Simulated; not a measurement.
**Polymorphs of HfBrF3**

The calculation used an electronic-structure code, DFT PBE, scalar-relativistic, plane waves, PAW. Settings: cutoff 420 eV, Γ-centred meshes spaced at most about 0.3 Å⁻¹, and about 0.25 Å⁻¹ or finer for metals (2π included), Gaussian smearing. No spin polarisation.

Formation energies are uncorrected and refer to the elements' standard structures at the same level (F₂ as a molecule). The references include crystalline Br.

These are static total energies at zero pressure. The comparison covers the computed candidates alone. No dispersion correction is applied, so the spacing and binding between layers, chains or molecules are poorly described (P4mm, P-6m2), and this can change margins and order among such cells. These runs have no spin–orbit coupling, which can matter for Hf. Kohn–Sham gaps at this level usually fall short of measured ones. The zero gap of P-6m2, Pm-3m at 19.1 Å³/atom may come from the functional, which often closes small gaps. The reference form of Br is held partly by dispersion forces, which this level lacks.

Invented guesses were relaxed alike, and ends that match in structure were merged. ΔE counts from the first row. Coordination counts Br or F atoms around Hf (for each partner element, those within 1.25 times its shortest distance or 1.15 times the sum of covalent radii, where it is the nearest in units of that sum or under 1.3; a plus sign parts groups by distance over the sum of covalent radii; the shortest distance is added where it exceeds 1.18 times the sum of covalent radii). The ends were matched against large subsets of the Crystallography Open Database and the Materials Project, so a missing match doesn't prove that a structure is unreported.

```tsv
#	reached from	type and space group	atoms	Å³/atom	coordination	ΔE (meV/atom)	gap on mesh (eV)	in databases
1	RbIO3 type (R3m)	R3m (No. 160)	5	14.7	Hf 7	0	2.81	no match
2	RbNbO3 type (P4mm)	P4mm (No. 99)	5	16.4	Hf 9	8	3.06	no match
3	NaIO3 type (Cmmm)	Cmmm (No. 65)	5	15.0	Hf 6+8	178	0.68	no match
4	K3BrO type (Pm-3m)	cubic perovskite, Pm-3m (No. 221)	5	15.0	Hf 6+8	178	0.71	no match
5	GaNi3As type (P-6m2)	P-6m2 (No. 187)	5	15.0	Hf 9	636	0.00	no match
6	SrTaO3 type (Pm-3m)	cubic perovskite, Pm-3m (No. 221)	5	19.1	Hf 8 from 4.0 Å	2951	0.00	no match
```

The lowest: Space group R3m (No. 160), trigonal, a = 6.194 Å, c = 6.657 Å. Hf has 3 F at 2.09 Å, 3 F at 2.25 Å and 1 Br at 2.57 Å; Br has 1 Hf at 2.57 Å, 6 F at 2.81–2.93 Å and 6 F at 3.11 Å; around F lie 1 Hf at 2.09 Å, 1 Hf at 2.25 Å, 6 F at 2.72–2.87 Å, 2 Br at 2.81–2.93 Å and 2 Br at 3.11 Å. Its energy over the elements is −2.887 eV/atom. It lies below the elements, which doesn't yet make it stable against other compounds or structures. An observed structure of this formula, if there is one, may be missing.

Space group R3m:H (No. 160). a = 6.194 Å, b = 6.194 Å, c = 6.657 Å, α = 90.00°, β = 90.00°, γ = 120.00°
| atom | site | symmetry | x | y | z |
| --- | --- | --- | --- | --- | --- |
| Hf | 3a | 3m | 0.0000 | 0.0000 | 0.1699 |
| Br | 3a | 3m | 0.0000 | 0.0000 | 0.7835 |
| F | 9b | .m | 0.8536 | 0.1464 | 0.4128 |

The second: Space group P4mm (No. 99), tetragonal, a = 3.845 Å, c = 5.548 Å. Around Hf lie 1 F at 1.92 Å, 4 F at 2.16 Å and 4 Br at 3.00 Å; around Br lie 4 F at 2.79 Å, 4 F at 2.96 Å and 4 Hf at 3.00 Å; F on a site of symmetry 4mm is surrounded by 1 Hf at 1.92 Å and 4 Br at 2.79 Å; F on a site of symmetry 2mm is surrounded by 2 Hf at 2.16 Å, 4 F at 2.72 Å and 2 Br at 2.96 Å. Counting Br or F atoms around Hf, the first has Hf 7 and the second has Hf 9. Shaken at random and relaxed again, row 1 came back. Cells without such a test can be saddle points.

```cif
data_structure
_symmetry_space_group_name_H-M 'P4mm'
_symmetry_Int_Tables_number 99
_cell_length_a 3.8451
_cell_length_b 3.8451
_cell_length_c 5.5481
_cell_angle_alpha 90.000
_cell_angle_beta 90.000
_cell_angle_gamma 90.000
_cell_volume 82.03
loop_
_atom_site_label
_atom_site_type_symbol
_atom_site_symmetry_multiplicity
_atom_site_Wyckoff_symbol
_atom_site_fract_x
_atom_site_fract_y
_atom_site_fract_z
_atom_site_occupancy
Hf1 Hf 1 b 0.50000 0.50000 0.63979 1
Br1 Br 1 a 0.00000 0.00000 0.87022 1
F1 F 1 b 0.50000 0.50000 0.98657 1
F2 F 2 c 0.50000 0.00000 0.46391 1
```

Some candidate types were left out of the draw beforehand, so a known form may be missing.
